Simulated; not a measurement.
Calculated ⁹⁵Mo NMR of the central transition for MoS₂ at a changed volume

Cell: a structure deposited in the COD, relaxed with PBE at fixed cell and then changed (volume scaled by 1.04, ions relaxed).

```xyz
3
Lattice="1.6023 0.9251 6.2039 -1.6023 0.9251 6.2039 0.0000 -1.8502 6.2039" Properties=species:S:1:pos:R:3 pbc="T T T"
Mo    0.0000    0.0000    0.0000
S     0.0000    0.0000    4.6534
S     0.0000    0.0000    7.7551
```

Atom numbers follow the list; atoms alike are taken as one site, whose name carries the number of the first.

All values are calculated (DFT, PBE, plane waves and PAW, scalar-relativistic, collinear spin, 420 eV cutoff, Γ-centred 16×16×16 k-points, Fermi–Dirac smearing 0.02 eV), not measured. Start moments as typed (μB): 2 on each Mo, none on the rest.

⁹⁵Mo has I = 5/2 and Q = -22.00 mb (Pyykkö 2018); at 7.05 T its Larmor frequency is ν₀ = 19.7 MHz (from the bare nuclear moment; shielding lowers the observed one by a per cent or two). Only the quadrupole interaction is simulated: positions count from each site's isotropic chemical shift, and J coupling is left out, as are shift anisotropy and dipolar coupling, which fast spinning averages.

Task: Give C_Q, η, the quadrupolar product P_Q = |C_Q|(1 + η²/3)^½, the second-order isotropic shift and the breadth of the pattern (fast magic-angle spinning) for each Mo site.

Result: 

```
site    first shell  C_Q (MHz)     η  P_Q (MHz)  δ_QIS (ppm)  breadth (kHz)
  Mo  6 S at 2.41 Å       4.20  0.00       4.20         -274           11.5
```

δ_QIS = −(ν_Q²/30ν₀²)[I(I+1) − 3/4](1 + η²/3) × 10⁶ ppm with ν_Q = 3|C_Q|/[2I(2I−1)]; it falls as 1/B₀² in ppm, and the breadth as 1/B₀ in kHz.

An axis of threefold or higher order runs through Mo, so V_zz lies along it and η is zero.

Without spin–orbit coupling (the program notes it for Mo) the gradients can shift by some per cent, and by up to a factor of two, as the program warns. The start moments die out, and the run ends without spin.

The relaxation (4 steps) took 3.2 min of wall time (3.2 min of CPU time) and 1.3 GiB at its peak, on 1 thread of Intel Xeon Platinum 8488C (Sapphire Rapids) (x86_64; 16 cores open to the job, memory cap 3.0 GiB, no GPU), a shared host with a load of 0.5 a core.
